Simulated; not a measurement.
# H-SiSi-F chair bilayer (like faces together) in a perpendicular field, part 2 of 4

What dipole does a perpendicular field induce in the H-SiSi-F chair bilayer (like faces together), and does the gap follow? A positive field points along +c.

Plane-wave DFT, PBE-D3(BJ), built-in PAW (the session's first sound run).

So far. Step 2 (Relaxing the slab): The lattice constant a goes from 3.663 to 3.898 Å.

**3. Single point, field 0, start network**

A sawtooth potential applies the field, turning back in the middle of the vacuum. With the dipole correction the typed value is the field outside the slab. The induced dipole is small, so the SCF threshold is tight.

The cell differs from the one that the last finished run ended in (c 50.980 → 26.856 Å).

Input file input.yaml:

```yaml
crystal:
  lattice:
    - [3.8979528465, 0.0, 0.0]
    - [-1.9489764232, 3.3757261878, 0.0]
    - [0.0, 0.0, 26.8559381648]
  atoms:
    - { symbol: F, position: [0.6666666667, 0.3333333333, 0.335121415] }
    - { symbol: Si, position: [0.6666666667, 0.3333333333, 0.3954939689] }
    - { symbol: Si, position: [0.3333333333, 0.6666666667, 0.4219247195] }
    - { symbol: H, position: [0.3333333333, 0.6666666667, 0.4777834978] }
    - { symbol: F, position: [0.0, 0.0, 0.664878585] }
    - { symbol: Si, position: [0.0, 0.0, 0.604505222] }
    - { symbol: Si, position: [0.6666666667, 0.3333333333, 0.5780984591] }
    - { symbol: H, position: [0.6666666667, 0.3333333333, 0.5222339266] }
kpoints:
  mp_grid: { grid: [18, 18, 1] }
  band_path:
    path: [[0, 0, 0], [0.5, 0, 0], [0.33333333, 0.33333333, 0], [0, 0, 0]]
    npoints: 16
hamiltonian:
  xc: pbe
  dispersion: d3bj
scf:
  occupations: { method: fermi_dirac, width: 0.05 }
  convergence: { dr2_threshold: 1.0e-10 }
efield:
  axis: 3
  dipole_correction: true
  ramp_position: 0.97
  ramp_width: 0.06
  amplitude: 0
output:
  dos: { projected: true, e_range: [-6, 5] }
  bader: true
  write_potential: true
  write_density: true
  volumetric_format: npy
  elf: true
```

Command:

```sh
dft run input.yaml --threads 4 --pin off --max-ram 6144MiB --backend cpu --events-out ev --progress --plain --runs-dir out
```

Numbers of over 12 decimals in the logs are rounded to 6 here.

The program printed:

```text
[...]
Crystal: 8 atoms, lattice volume = 353.382 Å³
Basis set: ecut = 420 eV, 7001 PW (Γ)
Bands: 24, of which v1, the nominal top of the filled ones, is band 16 counted from 1 (15 counted from 0)
Symmetry: 6 space group operations
[...]
k-points: 37 of 324 (time reversal used)
[...]
SCF iter   1: F=—  HF=-4193.785970 eV  |F-HF|=—  |Δ(HF+E_count)|=         —  Δρ=1.90e-3  dr2=2.04e-2  ethr=1.77e-3  p=0.003 e·Å  D=1.64e-3 V/Å  ΔV_dip=-0.04 eV  dr2_dipole=4.22e-6  V_vac-E_F(+/−)=5.53/5.57 eV  ⟨swp⟩=10.0  Hψ=6476  notcnv=0  defer=6
efield: sawtooth ramp at fractional position 0.9700 (set: `efield.ramp_position`, or a place that a band, a saddle search or an elastic batch's reference lends), width 0.0600; the density the first Hamiltonian is built on has a dipole p = 0.003 e·Å; the dipole correction subtracts the counter field D = 1.64e-3 V/Å, which shifts the + side's vacuum level by -0.04 eV against the − side's; the planar-averaged density in the ramp window peaks in size at 5.4e-6 e/Å³
[...]
SCF iter   2: F=—  HF=-4193.784657 eV  |F-HF|=—  |Δ(HF+E_count)|=   1.31e-3  Δρ=1.55e-3  dr2=7.87e-3  ethr=6.39e-5  p=0.001 e·Å  D=5.96e-4 V/Å  ΔV_dip=-0.02 eV  dr2_dipole=1.22e-6  V_vac-E_F(+/−)=5.87/5.88 eV  ⟨swp⟩=2.4  Hψ=1868  notcnv=0  defer=97
[...]
SCF iter  11: F=-4193.785225 eV  HF=-4193.785225 eV  |F-HF|=5.59e-10  |Δ(HF+E_count)|=  5.38e-10  Δρ=1.28e-7  dr2=4.83e-11  ethr=1.00e-12  p=0.001 e·Å  D=4.67e-4 V/Å  ΔV_dip=-0.01 eV  dr2_dipole=1.14e-12  V_vac-E_F(+/−)=5.98/5.99 eV  ⟨swp⟩=9.6  Hψ=4268  notcnv=0
SCF 1 converged in 11 iterations: F = -4193.785225 eV  dr2 = 4.83e-11
[...]
NSCF: frozen V_eff on 49 k-points
efield: sawtooth ramp at fractional position 0.9700 (kept from the solve that this one continues, or follows in the run), width 0.0600; the density the first Hamiltonian is built on has a dipole p = 0.001 e·Å; the dipole correction subtracts the counter field D = 4.67e-4 V/Å, which shifts the + side's vacuum level by -0.01 eV against the − side's; the planar-averaged density in the ramp window peaks in size at 2.7e-6 e/Å³
[...]
SCF converged after 11 iterations
Free energy (F): -4193.785225 eV
[...]
Internal energy: -4193.785225 eV  (E = F + TS)
E sigma→0 (E₀):  -4193.785225 eV
Fermi energy:    -2.327548 eV
Dipole field:    D = 0.000466 V/Å  (p = 0.000910 e·Å, saw-weighted, corrected)
Work function:   Φ+ = 5.9789 eV   Φ− = 5.9914 eV
Levels:          The Fermi level and band energies are counted from a zero that moves with the ramp; work functions are not
[...]
--- Band table (eV; the first three rows and the last of 37) ---
  k-point 0: bands = [... 12 lower, -3.1539, -3.1539, -3.1288, -3.1288, -1.6124, -1.3887, 0.6940, 0.6940, ... 4 higher]
  k-point 1: bands = [... 12 lower, -3.4529, -3.4343, -3.2201, -3.1912, -1.4035, -1.1913, 0.6641, 0.6923, ... 4 higher]
  k-point 2: bands = [... 12 lower, -4.0860, -4.0297, -3.3909, -3.3552, -1.0932, -0.8835, 0.5418, 0.6318, ... 4 higher]
  k-point 36: bands = [... 12 lower, -6.1558, -6.0170, -5.8876, -5.7468, 0.3131, 0.4777, 1.3804, 1.9588, ... 4 higher]
--- Bader charges: 8 sites ---
  site symbol  charge [e]  shift [e]
     0      F     -0.8470     0.0023
     1     Si      0.8501     0.0033
     2     Si      0.6228     0.0090
     3      H     -0.6261     0.0035
     4      F     -0.8471     0.0023
     5     Si      0.8507     0.0032
     6     Si      0.6223     0.0090
     7      H     -0.6256     0.0035
  estimated error of the sums over rays = 4.5e-4 e
```

Wall time 49 s (4 threads of Arm Neoverse V1, shared host); peak memory 0.76 GiB.

Reading the cycles: dr2 is the Hartree energy of the density residual (eV), the measure of convergence; HF is the Harris–Foulkes estimate of the energy, which meets the free energy F at convergence.

Numbers from this step:

| Quantity | Value |
| --- | --- |
| dipole along the normal | 9.10e-4 e·Å |
| gap along the path | 1.516 eV |
| smallest direct gap along the path | 1.516 eV |
| ionisation energy, upper face | 6.780 eV |
| electron affinity, upper face | 5.264 eV |
| gap, the smaller of path and mesh | 1.516 eV |

Running mean over a fixed 2.5 Å (it still follows the layers) of the planar mean; the ramp of the sawtooth is left out. Electron's electrostatic potential energy less the Fermi level against z:

```
z (Å)  electron's electrostatic potential energy less the Fermi level (eV)
    4                                                                 5.99
    5                                                                 5.99
    6                                                                 5.99
    7                                                                 5.93
    8                                                                 4.30
    9                                                                 1.53
   10                                                                -4.51
   11                                                                -6.62
   12                                                                -3.68
   13                                                                 1.29
   14                                                                0.824
   15                                                                -4.45
   16                                                                -6.61
   17                                                                -3.76
   18                                                                 2.16
   19                                                                 4.63
   20                                                                 5.95
   21                                                                 5.98
   22                                                                 5.98
   23                                                                 5.98
```

The density of states has structure finer than the step of the table below, so its rows give means over 0.2 eV, whole bins alone (the curve runs from -6 to 2.71 eV). Peaks (eV: height): -5.86: 20.1, -5.75: 24.7, -5.64: 22.5, -5.12: 10.8, -3.88: 9.47, -3.63: 7.02, -3.55: 6.99.

The density of states by energy, zero at the Fermi level of the run, which the smearing sets inside the gap; means over each step:

```
energy (eV)  density of states (states/eV a cell)
       -5.8                                  17.6
       -5.6                                  11.9
       -5.4                                  3.73
       -5.2                                  5.37
       -5.0                                  1.07
       -4.8                                 0.702
       -4.6                                 0.681
       -4.4                                 0.775
       -4.2                                  1.09
       -4.0                                  1.94
       -3.8                                  4.98
       -3.6                                  4.25
       -3.4                                  3.63
       -3.2                                  3.25
       -3.0                                  2.69
       -2.8                                  2.35
       -2.6                                  2.29
       -2.4                                  2.38
       -2.2                                  3.13
       -2.0                                  2.66
       -1.8                                  1.88
       -1.6                                  1.49
       -1.4                                  1.26
       -1.2                                  1.08
       -1.0                                 0.908
       -0.8                                 0.247
       -0.6                                     0
       -0.4                                     0
       -0.2                                     0
        0.0                                     0
        0.2                                     0
        0.4                                     0
        0.6                                     0
        0.8                                0.0733
        1.0                                 0.241
        1.2                                  1.63
        1.4                                  3.46
        1.6                                  3.05
        1.8                                  2.47
        2.0                                  2.13
        2.2                                  3.48
        2.4                                  2.92
        2.6                                  3.49
```

Projected DOS per atom over height of the atomic layer and energy from the Fermi level. Layers: F Si Si H H Si Si F from below.

Ten even steps from '0' (0.00 states/eV) to '9' (5.85 states/eV), each cell a mean:
```
01000010
01000010
01000010
01000010
00000000
00000000
00000000
00000000
00000000
00000000
00000000
00000000
00100100
00100000
00100100
00100100
00100100
00000000
00000000
00000000
20100101
91000019
```
Columns: height of the atomic layer (Å) from 9 to 17.9 (not evenly spaced); rows upwards: energy from the Fermi level (eV) from -5.96 to 2.68.

The electronic bands at the labelled points (eV, zero at the Fermi level of the run, which the smearing sets inside the gap):

```
  point  band 13  band 14  band 15  band 16  band 17  band 18  band 19  band 20
      Γ    -0.83    -0.83    -0.80    -0.80     0.72     0.94     3.02     3.02
halfway    -3.41    -2.94    -1.62    -1.57     1.35     1.55     2.60     3.00
      M    -3.88    -3.56    -2.12    -2.07     1.12     1.15     2.14     2.70
halfway    -3.78    -3.64    -3.04    -2.94     2.33     2.56     2.86     3.02
      K    -3.83    -3.69    -3.56    -3.42     2.64     2.81     3.71     4.29
halfway    -3.59    -3.02    -2.25    -2.25     1.94     2.41     3.27     3.38
      Γ    -0.83    -0.83    -0.80    -0.80     0.72     0.94     3.02     3.02
```

Valence density in the ca plane at fractional y = 0.333, with atoms of F and Si and H within 0.2 Å of it. It is the smooth field of the valence electrons, not physical close to the nuclei.

Values in units of 1e0 e/Å³, 6 rows by 16 columns, each cell a mean:
```
0.5 0.3 0.3 0.1 0.1 0.2 0.3 0.3 0.0 0.0 0.0 0.0 0.0 0.0 0.0 0.0
5.1 0.3 0.3 0.0 0.2 0.9 0.3 0.3 0.0 0.0 0.0 0.0 0.0 0.0 0.0 0.0
3.3 0.3 0.3 0.1 0.1 0.6 0.3 0.3 0.0 0.0 0.0 0.0 0.0 0.0 0.0 0.0
0.2 0.3 0.3 0.1 0.0 0.1 0.3 0.3 0.1 0.0 0.0 0.0 0.0 0.0 0.0 0.0
0.0 0.1 0.2 0.1 0.0 0.0 0.2 0.2 0.1 0.1 0.0 0.0 0.0 0.0 0.0 0.0
0.0 0.2 0.2 0.1 0.0 0.0 0.2 0.2 0.1 0.1 0.0 0.0 0.0 0.0 0.0 0.0
```
Columns run along c (16.0 Å, from fractional 0.34 to 0.93 of the cell), rows up along a (3.9 Å). Atoms in or near the plane, at fractional coordinates: Si at (0.40, 0.67), Si at (0.58, 0.67), H at (0.52, 0.67).

ELF in the ca plane at fractional y = 0.333, with atoms of F and Si and H within 0.2 Å of it. It is the smooth field of the valence electrons, not physical close to the nuclei.

Ten even steps from '0' (0.00 × 1e-1) to '9' (9.98 × 1e-1), each cell a mean:
```
00000000000245421488863100145446888410000000
00000000001478764257752001699854677510000000
00000000001577676223441003999972335420000000
00000000002587576233331004999972335420000000
00000000001478774246752001799863577510000000
00000000000246532478863100266546888510000000
00000000000011101478753210001136887310121000
00000000000000001356643343000024665212332100
00000000000000001356543343000014665212342100
00000000000011001478753220001136787311221000
```
Columns run along c (16.0 Å, from fractional 0.15 to 0.75 of the cell), rows up along a (3.9 Å). Atoms in or near the plane, at fractional coordinates: F at (0.34, 0.67), Si at (0.40, 0.67), Si at (0.58, 0.67), H at (0.52, 0.67).

Electrostatic potential energy in the ca plane at fractional y = 0.333, with atoms of F and Si and H within 0.2 Å of it. With pseudopotentials it is smooth inside the atoms' cores, unlike the true potential.

Ten even steps from '0' (-50 eV) to '9' (4 eV), each cell a mean:
```
99999999999999999999998777889999999987788899
99999999999999999996577423689999988863247899
99999999999999999961025000378999843630005899
99999999999999999961024000278999832620005899
99999999999999999985466312589999988852137899
99999999999999999999998767889999999887678899
99999999999999999999999888889999999998888899
99999999999999999999999988888999999999888899
99999999999999999999999988888999999999888889
99999999999999999999999888889999999998888899
```
Columns run along c (16.0 Å, from fractional 0.07 to 0.66 of the cell; values clipped at the 3rd and 97th percentile), rows up along a (3.9 Å). Atoms in or near the plane, at fractional coordinates: F at (0.34, 0.67), Si at (0.40, 0.67), Si at (0.58, 0.67), H at (0.52, 0.67).

The gap is 1.52 eV, with the valence edge 6.78 eV and the conduction edge 5.26 eV under the upper vacuum level.

**4. Atoms held, field 0.03 V/Å**

Edit input.yaml of step 3 so:

```diff
@@ -30,6 +30,4 @@
   ramp_width: 0.06
-  amplitude: 0
+  amplitude: 0.03
 output:
-  dos: { projected: true, e_range: [-6, 5] }
-  bader: true
   write_potential: true
@@ -37,2 +35 @@
   volumetric_format: npy
-  elf: true
```

The program printed:

```text
[...]
Crystal: 8 atoms, lattice volume = 353.382 Å³
Basis set: ecut = 420 eV, 7001 PW (Γ)
Bands: 24, of which v1, the nominal top of the filled ones, is band 16 counted from 1 (15 counted from 0)
Symmetry: 6 space group operations
[...]
k-points: 37 of 324 (time reversal used)
[...]
k-point 0: bands = [... 12 lower, -3.1609, -3.1609, -3.1218, -3.1218, -1.6150, -1.3858, 0.6918, 0.6918, ... 4 higher]
  k-point 1: bands = [... 12 lower, -3.4613, -3.4259, -3.2264, -3.1849, -1.4062, -1.1884, 0.6652, 0.6907, ... 4 higher]
  k-point 2: bands = [... 12 lower, -4.0886, -4.0269, -3.3963, -3.3498, -1.0961, -0.8804, 0.5413, 0.6315, ... 4 higher]
  k-point 36: bands = [... 12 lower, -6.1475, -6.0409, -5.8682, -5.7509, 0.3262, 0.4625, 1.3856, 1.9488, ... 4 higher]
[key lines of the parts left out:]
SCF converged after 14 iterations
Free energy (F): -4193.785477 eV
Fermi energy:    -2.327752 eV
Dipole field:    D = 0.008132 V/Å  (p = 0.015881 e·Å, saw-weighted, corrected)
```

Elapsed: 17 s, on 4 threads; peak memory 0.74 GiB.

The dipole is 0.0159 e·Å, and the gap 1.507 eV.

**5. Atoms held, field -0.03 V/Å**

Edit input.yaml of step 4 so:

```diff
@@ -30,3 +30,3 @@
   ramp_width: 0.06
-  amplitude: 0.03
+  amplitude: -0.03
 output:
```

The program printed:

```text
[...]
Crystal: 8 atoms, lattice volume = 353.382 Å³
Basis set: ecut = 420 eV, 7001 PW (Γ)
Bands: 24, of which v1, the nominal top of the filled ones, is band 16 counted from 1 (15 counted from 0)
Symmetry: 6 space group operations
[...]
k-points: 37 of 324 (time reversal used)
[...]
k-point 0: bands = [... 12 lower, -3.1707, -3.1707, -3.1120, -3.1120, -1.6141, -1.3872, 0.6802, 0.6802, ... 4 higher]
  k-point 1: bands = [... 12 lower, -3.4717, -3.4156, -3.2359, -3.1754, -1.4054, -1.1896, 0.6454, 0.7115, ... 4 higher]
  k-point 2: bands = [... 12 lower, -4.0974, -4.0185, -3.4051, -3.3410, -1.0951, -0.8819, 0.5334, 0.6407, ... 4 higher]
  k-point 36: bands = [... 12 lower, -6.1660, -5.9931, -5.9068, -5.7405, 0.2997, 0.4926, 1.3748, 1.9689, ... 4 higher]
[key lines of the parts left out:]
SCF converged after 14 iterations
Free energy (F): -4193.785422 eV
Fermi energy:    -2.325136 eV
Dipole field:    D = -0.007199 V/Å  (p = -0.014058 e·Å, saw-weighted, corrected)
```

The job ended after 18 s (4 threads; peak memory 0.74 GiB; 69 s of CPU time).

The dipole is -0.0141 e·Å, and the gap 1.498 eV.

**6. Single point, field 0.15 V/Å**

Edit input.yaml of step 5 so:

```diff
@@ -28,5 +28,5 @@
   dipole_correction: true
-  ramp_position: 0.97
-  ramp_width: 0.06
-  amplitude: -0.03
+  ramp_position: 0.9356
+  ramp_width: 0.1288
+  amplitude: 0.15
 output:
```

The program printed:

```text
[...]
Crystal: 8 atoms, lattice volume = 353.382 Å³
Basis set: ecut = 420 eV, 7001 PW (Γ)
Bands: 24, of which v1, the nominal top of the filled ones, is band 16 counted from 1 (15 counted from 0)
Symmetry: 6 space group operations
[...]
k-points: 37 of 324 (time reversal used)
[...]
k-point 0: bands = [... 12 lower, -3.2441, -3.2441, -3.0389, -3.0389, -1.6599, -1.3409, 0.6152, 0.6152, ... 4 higher]
  k-point 1: bands = [... 12 lower, -3.5459, -3.3414, -3.3087, -3.1029, -1.4531, -1.1417, 0.5835, 0.7468, ... 4 higher]
  k-point 2: bands = [... 12 lower, -4.1616, -3.9537, -3.4768, -3.2696, -1.1441, -0.8328, 0.4812, 0.6868, ... 4 higher]
  k-point 36: bands = [... 12 lower, -6.1375, -6.1363, -5.7907, -5.7443, 0.3758, 0.4003, 1.4021, 1.9104, ... 4 higher]
[key lines of the parts left out:]
SCF converged after 14 iterations
Free energy (F): -4193.790976 eV
Fermi energy:    -2.317728 eV
Dipole field:    D = 0.038796 V/Å  (p = 0.075766 e·Å, saw-weighted, corrected)
```

It took 18 s on 4 threads; peak memory 0.74 GiB.

The dipole is 0.0758 e·Å, and the gap 1.379 eV.

**7. Atoms held, field 0.25 V/Å**

Edit input.yaml of step 6 so:

```diff
@@ -30,3 +30,3 @@
   ramp_width: 0.1288
-  amplitude: 0.15
+  amplitude: 0.25
 output:
```

The program printed:

```text
[...]
Crystal: 8 atoms, lattice volume = 353.382 Å³
Basis set: ecut = 420 eV, 7001 PW (Γ)
Bands: 24, of which v1, the nominal top of the filled ones, is band 16 counted from 1 (15 counted from 0)
Symmetry: 6 space group operations
[...]
k-points: 37 of 324 (time reversal used)
[...]
k-point 0: bands = [... 12 lower, -3.3158, -3.3158, -2.9679, -2.9679, -1.7193, -1.2824, 0.5445, 0.5445, ... 4 higher]
  k-point 1: bands = [... 12 lower, -3.6176, -3.3804, -3.2703, -3.0320, -1.5141, -1.0819, 0.5127, 0.6763, ... 4 higher]
  k-point 2: bands = [... 12 lower, -4.2317, -3.8838, -3.5485, -3.1987, -1.2059, -0.7725, 0.4136, 0.7479, ... 4 higher]
  k-point 36: bands = [... 12 lower, -6.2158, -6.1564, -5.7257, -5.7112, 0.3467, 0.4132, 1.4103, 1.8807, ... 4 higher]
[key lines of the parts left out:]
SCF converged after 14 iterations
Free energy (F): -4193.801048 eV
Fermi energy:    -2.312399 eV
Dipole field:    D = 0.064357 V/Å  (p = 0.125684 e·Å, saw-weighted, corrected)
```

The job ended after 18 s (4 threads; peak memory 0.74 GiB; 70 s of CPU time).

The dipole is 0.126 e·Å, and the gap 1.249 eV.

**8. Single point, field -0.25 V/Å**

Edit input.yaml of step 7 so:

```diff
@@ -30,4 +30,6 @@
   ramp_width: 0.1288
-  amplitude: 0.25
+  amplitude: -0.25
 output:
+  dos: { projected: true, e_range: [-6, 5] }
+  bader: true
   write_potential: true
@@ -35 +37,2 @@
   volumetric_format: npy
+  elf: true
```

The program printed:

```text
[...]
Crystal: 8 atoms, lattice volume = 353.382 Å³
Basis set: ecut = 420 eV, 7001 PW (Γ)
Bands: 24, of which v1, the nominal top of the filled ones, is band 16 counted from 1 (15 counted from 0)
Symmetry: 6 space group operations
[...]
k-points: 37 of 324 (time reversal used)
[...]
--- Bader charges: 8 sites ---
  site symbol  charge [e]  shift [e]
     0      F     -0.8408     0.0023
     1     Si      0.8697     0.0019
     2     Si      0.6074     0.0077
     3      H     -0.6331     0.0034
     4      F     -0.8533     0.0023
     5     Si      0.8309     0.0046
     6     Si      0.6376     0.0103
     7      H     -0.6185     0.0035
  estimated error of the sums over rays = 4.8e-4 e
[key lines of the parts left out:]
SCF converged after 14 iterations
Free energy (F): -4193.800592 eV
Fermi energy:    -2.305546 eV
Dipole field:    D = -0.063423 V/Å  (p = -0.123860 e·Å, saw-weighted, corrected)
```

Wall time 50 s (4 threads); peak memory 0.74 GiB.

The dipole is -0.124 e·Å, and the gap 1.241 eV.

(Part 2 of 4 ends here.)

[Logs are printed without paths, hosts, clocks, repeated set-up lines and the standing remarks that a program may print on its own settings, such as how far it seeks lower states.]

[Hosts, paths, dates, database ids (printed as entryN), source tags and the programs' standing remarks are cut or masked in the printed files.]

[Maps of the electrostatic potential energy from the program leave out the sawtooth potential of an applied field or a dipole correction, so their vacuum need not be flat; planar profiles and work functions include it.]
